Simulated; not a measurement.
Input

```yaml
crystal:
  lattice:
    - [-2.2274741196, 2.2274741196, 2.2274741196]
    - [2.2274741196, -2.2274741196, 2.2274741196]
    - [2.2274741196, 2.2274741196, -2.2274741196]
  atoms:
    - { symbol: Eu, position: [0.0, 0.0, 0.0], spin: 7.32 }
hamiltonian:
  xc: r2scan
  pseudopotentials:
    kind: paw
    paw:
      Eu: "pseudopotentials/Eu.paw"
basis:
  ecutwfc: 500
  fft_grid_basis: typed
kpoints:
  mp_grid: { grid: [13, 13, 13], shift: [0, 0, 0] }
magnetization:
  spin_polarized: true
scf:
  occupations: { method: fermi_dirac, width: 0.05 }
```

and its output:

```
Warning: where an SCF of this run starts from atoms to list the orders of its open shells, Eu (site 0, from 0) starts with 6.32 μB on its 4f shell and 0.68 μB on its 5d shell, in the place of the 7.32 μB that the deck gives it: its open shells can hold no more by Hund's first rule. To start from spheres of the given moment, type scf.initial_density.shell_occupations: []
Engine: dft, x86_64-unknown-linux-gnu
Pseudopotentials: kind: paw
Pseudopotential: Eu, paw, valence charge 17, recommended cutoff 500 eV (meta_gga) 
Functional definition: r2SCAN
  parameter k0 = 0.174
  parameter k1 = 0.065
  parameter a1 = 4.9479
  exchange = r2scan_x(k0 = k0, k1 = k1, a1 = a1)
  correlation = r2scan_c
Crystal: 1 atoms, lattice volume = 44.208 Å³
Basis set: ecut = 500 eV, 1061 PW (Γ), exchange–correlation on 120×120×120 points (64 copies of the dense FFT grid, shifted against one another)
Bands: 17, of which v1, the nominal top of the filled ones, is band 9 counted from 1 (8 counted from 0)
Symmetry: 48 space group operations
Space group: Im-3m (ITA 229), of the structure as read, at distance tolerance 3.5e-5 Å
Magnetic group: BNS 229.140 (UNI 1642), of the structure as read, at distance tolerance 3.5e-5 Å
k-points: 84 of 2197
Non-local potential: Eu, projectors of the file, l = 0: 3, l = 1: 2, l = 2: 2, l = 3: 3
PAW form: soft (Blöchl's): semilocal exchange-correlation on the pseudo side does not see the compensation charge
PAW frozen core: Eu, regenerated for the run's functional (the file was generated under x = pbe(κ = 0.804, μ = 0.2195149727645171), c = pbe(β = 0.06672455060314922))
PAW one-centre angular grid: Eu, 2702 points (default); XC on 160 Gauss nodes
Initial density: superposition of atomic densities (chi_scale 0.1, normalization cell)
Starting moments: Σ|m| = 7.32 μB on 1 of 1 site
Initial wavefunctions: pseudopotential atomic-orbital guess
Functional: x = r2scan, c = r2scan; τ floored in thin density (d = 2e-4 eV/Å³)
iter 1 solved again at ethr=2.44e-3 eV; its pass at ethr=3.10e-3 eV (dr2=4.15e-1 eV) is discarded
SCF iter   1: F=—  HF=-8779.055741 eV  |F-HF|=—  |Δ(HF+E_count)|=         —  Δρ=5.21e-2 (↑5.21e-2 ↓2.08e-2)  dr2=4.20e-1  dr2_τ=2.18e-3  dr2_m=5.15e-1  M=7.294 μB ∫|m|=7.294 μB  β_m=1.00  ethr=2.44e-3  ⟨swp⟩=2.1  Hψ=18434  notcnv=0
Mixer restart at iter 1: flushing history
spin=Collinear: Kerker preconditioning applied to the charge; magnetization (m = ρ↑ − ρ↓) channel mixes plain (no charge-response kernel on spin).
SCF iter   2: F=—  HF=-8779.403797 eV  |F-HF|=—  |Δ(HF+E_count)|=   3.48e-1  Δρ=9.58e-3 (↑9.58e-3 ↓9.38e-3)  dr2=1.17e-1  dr2_τ=7.94e-3  dr2_m=2.68e-3  M=7.400 μB ∫|m|=7.400 μB  β_m=1.00  ethr=2.44e-3  ⟨swp⟩=2.9  Hψ=7035  notcnv=0  defer=159  κ⁻¹=1.0e0(r=1)
SCF iter   3: F=—  HF=-8779.645239 eV  |F-HF|=—  |Δ(HF+E_count)|=   2.41e-1  Δρ=7.53e-3 (↑7.53e-3 ↓6.53e-3)  dr2=6.85e-2  dr2_τ=9.02e-4  dr2_m=1.03e-3  M=7.543 μB ∫|m|=7.543 μB  β_m=1.00  ethr=6.91e-4  ⟨swp⟩=3.0  Hψ=6792  notcnv=0  defer=146  κ⁻¹=2.2e-2(r=2)
SCF iter   4: F=—  HF=-8779.972301 eV  |F-HF|=—  |Δ(HF+E_count)|=   3.27e-1  Δρ=6.61e-3 (↑6.61e-3 ↓3.09e-3)  dr2=4.05e-2  dr2_τ=2.15e-4  dr2_m=1.91e-3  M=7.817 μB ∫|m|=7.817 μB  β_m=1.00  ethr=4.03e-4  ⟨swp⟩=3.6  Hψ=6857  notcnv=0  defer=148  κ⁻¹=4.9e-3(r=3)
SCF iter   5: F=—  HF=-8780.104424 eV  |F-HF|=—  |Δ(HF+E_count)|=   1.32e-1  Δρ=5.56e-3 (↑5.56e-3 ↓2.53e-3)  dr2=3.30e-2  dr2_τ=1.54e-4  dr2_m=1.73e-3  M=7.933 μB ∫|m|=7.933 μB  β_m=1.00  ethr=2.38e-4  ⟨swp⟩=3.4  Hψ=6725  notcnv=0  defer=149  κ⁻¹=3.2e-4(r=4)
SCF iter   6: F=—  HF=-8780.131522 eV  |F-HF|=—  |Δ(HF+E_count)|=   2.71e-2  Δρ=5.05e-3 (↑5.05e-3 ↓2.34e-3)  dr2=2.99e-2  dr2_τ=1.18e-4  dr2_m=1.16e-3  M=7.909 μB ∫|m|=7.909 μB  β_m=1.00  ethr=1.94e-4  ⟨swp⟩=2.1  Hψ=4169  notcnv=0  defer=150  κ⁻¹=1.6e-4(r=5)
SCF iter   7: F=—  HF=-8780.150342 eV  |F-HF|=—  |Δ(HF+E_count)|=   1.88e-2  Δρ=3.77e-3 (↑3.77e-3 ↓1.53e-3)  dr2=4.48e-3  dr2_τ=3.18e-5  dr2_m=2.05e-3  M=7.714 μB ∫|m|=7.714 μB  β_m=1.00  ethr=1.76e-4  ⟨swp⟩=3.9  Hψ=7474  notcnv=0  defer=149  κ⁻¹=7.0e-5(r=6)
SCF iter   8: F=—  HF=-8780.161745 eV  |F-HF|=—  |Δ(HF+E_count)|=   1.14e-2  Δρ=2.15e-3 (↑2.15e-3 ↓9.24e-4)  dr2=1.90e-3  dr2_τ=1.28e-5  dr2_m=6.90e-4  M=7.641 μB ∫|m|=7.641 μB  β_m=1.00  ethr=2.64e-5  ⟨swp⟩=3.2  Hψ=7119  notcnv=0  defer=146  κ⁻¹=6.4e-5(r=7)
SCF iter   9: F=—  HF=-8780.168934 eV  |F-HF|=—  |Δ(HF+E_count)|=   7.19e-3  Δρ=9.26e-4 (↑9.26e-4 ↓7.47e-4)  dr2=1.44e-4  dr2_τ=1.57e-5  dr2_m=2.12e-4  M=7.665 μB ∫|m|=7.665 μB  β_m=1.00  ethr=1.12e-5  ⟨swp⟩=2.6  Hψ=5918  notcnv=0  defer=131  κ⁻¹=2.6e-5(r=8)
SCF iter  10: F=—  HF=-8780.172916 eV  |F-HF|=—  |Δ(HF+E_count)|=   3.98e-3  Δρ=5.95e-4 (↑5.95e-4 ↓5.08e-4)  dr2=4.49e-5  dr2_τ=7.71e-6  dr2_m=9.97e-5  M=7.757 μB ∫|m|=7.757 μB  β_m=1.00  ethr=8.49e-7  ⟨swp⟩=2.4  Hψ=6319  notcnv=0  defer=128  κ⁻¹=1.1e-4(r=8)
SCF iter  11: F=—  HF=-8780.175051 eV  |F-HF|=—  |Δ(HF+E_count)|=   2.14e-3  Δρ=1.40e-4 (↑1.40e-4 ↓9.73e-5)  dr2=9.30e-6  dr2_τ=3.36e-7  dr2_m=2.74e-6  M=7.859 μB ∫|m|=7.859 μB  β_m=1.00  ethr=2.64e-7  ⟨swp⟩=3.3  Hψ=6374  notcnv=0  defer=130  κ⁻¹=3.9e-5(r=8)
SCF iter  12: F=—  HF=-8780.175098 eV  |F-HF|=—  |Δ(HF+E_count)|=   4.74e-5  Δρ=1.41e-4 (↑1.41e-4 ↓1.41e-4)  dr2=9.94e-7  dr2_τ=4.14e-7  dr2_m=7.22e-6  M=7.834 μB ∫|m|=7.834 μB  β_m=1.00  ethr=5.47e-8  ⟨swp⟩=2.6  Hψ=5403  notcnv=0  defer=128  κ⁻¹=2.3e-5(r=8)
SCF iter  13: F=—  HF=-8780.175201 eV  |F-HF|=—  |Δ(HF+E_count)|=   1.03e-4  Δρ=7.39e-5 (↑7.24e-5 ↓7.39e-5)  dr2=3.42e-7  dr2_τ=9.47e-8  dr2_m=1.87e-6  M=7.845 μB ∫|m|=7.845 μB  β_m=1.00  ethr=5.85e-9  ⟨swp⟩=3.0  Hψ=5020  notcnv=0  defer=128  κ⁻¹=1.6e-6(r=8)
SCF iter  14: F=—  HF=-8780.175230 eV  |F-HF|=—  |Δ(HF+E_count)|=   2.83e-5  Δρ=3.85e-5 (↑3.75e-5 ↓3.85e-5)  dr2=1.51e-7  dr2_τ=2.91e-8  dr2_m=5.08e-7  M=7.851 μB ∫|m|=7.851 μB  β_m=1.00  ethr=2.01e-9  ⟨swp⟩=3.0  Hψ=5145  notcnv=0  defer=128  κ⁻¹=5.1e-7(r=8)
SCF iter  15: F=—  HF=-8780.175240 eV  |F-HF|=—  |Δ(HF+E_count)|=   1.01e-5  Δρ=2.48e-5 (↑2.48e-5 ↓1.27e-5)  dr2=2.29e-7  dr2_τ=3.45e-9  dr2_m=8.55e-8  M=7.856 μB ∫|m|=7.856 μB  β_m=1.00  ethr=8.88e-10  ⟨swp⟩=3.1  Hψ=5011  notcnv=0  defer=128  κ⁻¹=3.0e-7(r=8)
SCF iter  16: F=—  HF=-8780.175242 eV  |F-HF|=—  |Δ(HF+E_count)|=   1.90e-6  Δρ=6.03e-6 (↑6.03e-6 ↓5.23e-6)  dr2=1.78e-8  dr2_τ=8.43e-10  dr2_m=7.07e-9  M=7.857 μB ∫|m|=7.857 μB  β_m=1.00  ethr=8.88e-10  ⟨swp⟩=2.4  Hψ=4513  notcnv=0  defer=129  κ⁻¹=1.0e-6(r=8)
SCF iter  17: F=—  HF=-8780.175242 eV  |F-HF|=—  |Δ(HF+E_count)|=   1.48e-7  Δρ=3.45e-6 (↑3.18e-6 ↓3.45e-6)  dr2=3.28e-9  dr2_τ=4.21e-10  dr2_m=2.19e-9  M=7.857 μB ∫|m|=7.857 μB  β_m=1.00  ethr=1.04e-10  ⟨swp⟩=2.1  Hψ=4366  notcnv=0  defer=129  κ⁻¹=2.8e-6(r=8)
SCF iter  18: F=-8780.175242 eV  HF=-8780.175242 eV  |F-HF|=1.63e-8  |Δ(HF+E_count)|=   8.78e-8  Δρ=6.44e-6 (↑6.44e-6 ↓1.42e-6)  dr2=1.58e-8  dr2_τ=7.00e-11  dr2_m=4.63e-9  M=7.857 μB ∫|m|=7.857 μB  ethr=1.93e-11  ⟨swp⟩=4.8  Hψ=11273  notcnv=0
SCF 1 converged in 18 iterations: F = -8780.175242 eV  dr2 = 1.58e-8
this state was not tested for a lower state beside it, because the mixer in use, unlike msr1, does not test its closes by its own steps (another_mixer; see scf.mixing.algorithm and scf.lower_state_search)
SCF converged after 18 iterations
Magnetization: 7.8572 μB (12.4286 up, 4.5714 down)
Absolute magnetization: 7.8572 μB (∫|ρ↑−ρ↓|, with the PAW one-centre terms)
Spin contamination: 0.0077 ħ² per cell (⟨S²⟩ above its minimum at these occupations)
Per-site moments (μB) at R_I (Å): [(7.309502714972308, 1.5914655684229313)]
Free energy (F): -8780.175242 eV
Harris-Foulkes:  -8780.175242 eV  (|F-HF|=1.63e-8)
Internal energy: -8780.161212 eV  (E = F + TS)
E sigma→0 (E₀):  -8780.168227 eV
Entropy (-TS):   -0.014030 eV (-14.030 meV/atom)
Fermi energy:    8.651827 eV
--- Per-component energies (eV) ---
  E_band       = -61.804527
  E_kinetic    = 349.109799
  E_local      = -2201.009271  (includes V_loc(G=0)·N_el)
  E_nonlocal   = 475.369086
  E_hartree    = 873.931019
  E_xc         = -169.138684
  E_vxc        = -223.210786  (∫ρ·V_xc dr)
  E_paw        = -6408.946663  (= ΣΔE_a)
  E_vpaw       = -223.143111  (= ΣTr[D̂ρ^β])
  E_aug_tail   = 0.000000  (compensation charges beyond the density's cutoff)
  E_vtau       = 13.224976  (kinetic-family band-sum trace: ∫τ·v_τ [+ j·A + Jᵃ·Aᵃ] dr)
  E_ewald      = -1699.757241
  E_core_change = 0.280744  (= ΣΔE_core)
  E_smearing   = -0.014030  (= −TS)
  E_closure    = 0.000000  (closes the sum)
  Σ components = -8780.175242   (vs F -8780.175242, Δ=0.00e0)
```

With an open f shell the SCF can settle in more than one state.

Run time: the run behind this needed 3.4 s on 4 threads (processor not recorded). The program was a development build.
